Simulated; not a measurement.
input.yaml

```yaml
crystal:
  lattice:
    - [3.2318821451, 0.0, 0.0]
    - [-1.6159410725, 2.7988920397, 0.0]
    - [0.0, 0.0, 5.1741041053]
  atoms:
    - { symbol: Zr, position: [0.3333333333, 0.6666666667, 0.25] }
    - { symbol: Zr, position: [0.6666666667, 0.3333333333, 0.75] }
hamiltonian:
  xc: pbe
  pseudopotentials:
    kind: paw
    paw:
      Zr: "pseudopotentials/Zr.paw"
basis:
  ecutwfc: 420
  fft_grid_basis: typed
kpoints:
  mp_grid: { grid: [16, 16, 9], shift: [0, 0, 0] }
magnetization:
  spin_polarized: false
scf:
  occupations: { method: fermi_dirac, width: 0.1 }
  lower_state_search: "off"
output:
  stress: true
  write_density: true
  write_potential: true
  elf: true
  volumetric_format: npy
```

Terminal output

```
Engine: dft, x86_64-unknown-linux-gnu
Pseudopotentials: kind: paw
Pseudopotential: Zr, paw, valence charge 12, recommended cutoff 420 eV (normal) 
Functional definition: PBE
  parameter kappa = 0.804
  parameter beta = 0.06672455060314922
  exchange = pbe_x(kappa = kappa, mu = beta*pi^2/3)
  correlation = pbe_c(beta = beta)
Crystal: 2 atoms, lattice volume = 46.803 Å³
Basis set: ecut = 420 eV, 941 PW (Γ)
Bands: 16, of which v1, the nominal top of the filled ones, is band 12 counted from 1 (11 counted from 0)
Symmetry: 24 space group operations
Space group: P63/mmc (ITA 194), of the structure as read, at distance tolerance 3.6e-5 Å
k-points: 150 of 2304
Non-local potential: Zr, projectors of the file, l = 0: 3, l = 1: 2, l = 2: 2, l = 3: 2
PAW form: soft (Blöchl's): semilocal exchange-correlation on the pseudo side does not see the compensation charge
PAW one-centre angular grid: Zr, 590 points (default); XC on 64 Gauss nodes
Initial density: superposition of atomic densities (neutral atoms: chi_scale 0, normalization atom), corrected by the library's trained network
Initial wavefunctions: pseudopotential atomic-orbital guess
Functional: x = pbe(κ = 0.804, μ = 0.2195149727645171), c = pbe(β = 0.06672455060314922)
SCF iter   1: F=—  HF=-8367.706135 eV  |F-HF|=—  |Δ(HF+E_count)|=         —  Δρ=2.73e-3  dr2=1.31e-3  ethr=1.77e-3  ⟨swp⟩=4.8  Hψ=10166  notcnv=0
SCF iter   2: F=—  HF=-8367.705315 eV  |F-HF|=—  |Δ(HF+E_count)|=   8.20e-4  Δρ=1.65e-3  dr2=5.34e-4  ethr=5.45e-6  ⟨swp⟩=2.7  Hψ=5306  notcnv=0
SCF iter   3: F=—  HF=-8367.705646 eV  |F-HF|=—  |Δ(HF+E_count)|=   3.31e-4  Δρ=2.89e-4  dr2=2.58e-5  ethr=2.22e-6  ⟨swp⟩=3.0  Hψ=4349  notcnv=0
SCF iter   4: F=—  HF=-8367.705639 eV  |F-HF|=—  |Δ(HF+E_count)|=   6.43e-6  Δρ=1.10e-4  dr2=4.39e-6  ethr=1.07e-7  ⟨swp⟩=2.6  Hψ=4008  notcnv=0
iter 5 did not close the SCF: its close was put off for the readings that it lacked (scf_convergence_deferred on its scf_iter line)
SCF iter   5: F=-8367.705639 eV  HF=-8367.705639 eV  |F-HF|=4.63e-9  |Δ(HF+E_count)|=   4.73e-7  Δρ=1.47e-5  dr2=6.84e-8  ethr=1.83e-8  ⟨swp⟩=2.9  Hψ=4480  notcnv=0
SCF iter   6: F=-8367.705639 eV  HF=-8367.705639 eV  |F-HF|=1.27e-9  |Δ(HF+E_count)|=   7.01e-9  Δρ=3.30e-6  dr2=3.53e-9  ethr=2.85e-10  ⟨swp⟩=4.8  Hψ=13323  notcnv=0
SCF 1 converged in 6 iterations: F = -8367.705639 eV  dr2 = 3.53e-9
SCF converged after 6 iterations
Free energy (F): -8367.705639 eV
Harris-Foulkes:  -8367.705639 eV  (|F-HF|=1.27e-9)
Internal energy: -8367.635759 eV  (E = F + TS)
E sigma→0 (E₀):  -8367.670699 eV
Entropy (-TS):   -0.069880 eV (-34.940 meV/atom)
Fermi energy:    13.893595 eV
--- Per-component energies (eV) ---
  E_band       = -195.698278
  E_kinetic    = 664.994884
  E_local      = -1258.608854  (includes V_loc(G=0)·N_el)
  E_nonlocal   = 161.046594
  E_hartree    = 389.577539
  E_xc         = -322.810499
  E_vxc        = -381.174002  (∫ρ·V_xc dr)
  E_paw        = -5908.234980  (= ΣΔE_a)
  E_vpaw       = -161.110531  (= ΣTr[D̂ρ^β])
  E_aug_tail   = 0.000049  (compensation charges beyond the density's cutoff)
  E_ewald      = -2093.600492
  E_smearing   = -0.069880  (= −TS)
  E_closure    = -0.000000  (closes the sum)
  Σ components = -8367.705639   (vs F -8367.705639, Δ=0.00e0)
--- Stress (GPa, compression-positive) ---
       -0.035941      -0.000000       0.000000
       -0.000000      -0.035941       0.000000
        0.000000       0.000000       0.086570
  P = ⅓ Tr σ = 0.0049 GPa (0.049 kbar)
--- Band table (eV; the first three rows and the last of 150) ---
  k-point 0: bands = ["-34.9053", "-34.7567", "-13.4186", "-12.5672", "-12.5672", "-12.4374", "-12.4315", "-12.4315", "8.2829", "10.9044", "14.7920", "14.7920", "14.8916", "15.0363", "15.4679", "15.4679"]
  k-point 1: bands = ["-34.9009", "-34.7613", "-13.3909", "-12.5632", "-12.5632", "-12.4691", "-12.4356", "-12.4356", "8.3852", "10.8960", "14.7381", "14.7381", "14.8122", "14.8452", "15.3916", "15.3916"]
  k-point 2: bands = ["-34.8882", "-34.7744", "-13.3105", "-12.5596", "-12.5515", "-12.5515", "-12.4475", "-12.4475", "8.6814", "10.8373", "14.4157", "14.5962", "14.6479", "14.6479", "15.2024", "15.2024"]
  k-point 149: bands = ["-34.7379", "-34.7359", "-13.1994", "-13.1946", "-12.9868", "-12.9354", "-12.6051", "-12.5953", "12.2942", "12.3485", "12.8212", "12.8368", "13.8478", "13.9157", "15.7815", "16.1387"]
```

Launched by

```sh
dft run input.yaml --threads 1 --pin off --max-ram 3584MiB --backend cpu --events-out ev --progress --plain --runs-dir out
```

On 1 thread of Intel(R) Xeon(R) Platinum 8259CL CPU @ 2.50GHz (Skylake/Cascade Lake) (shared host) this took about 8.9 s of wall time and 8.9 s of CPU time.
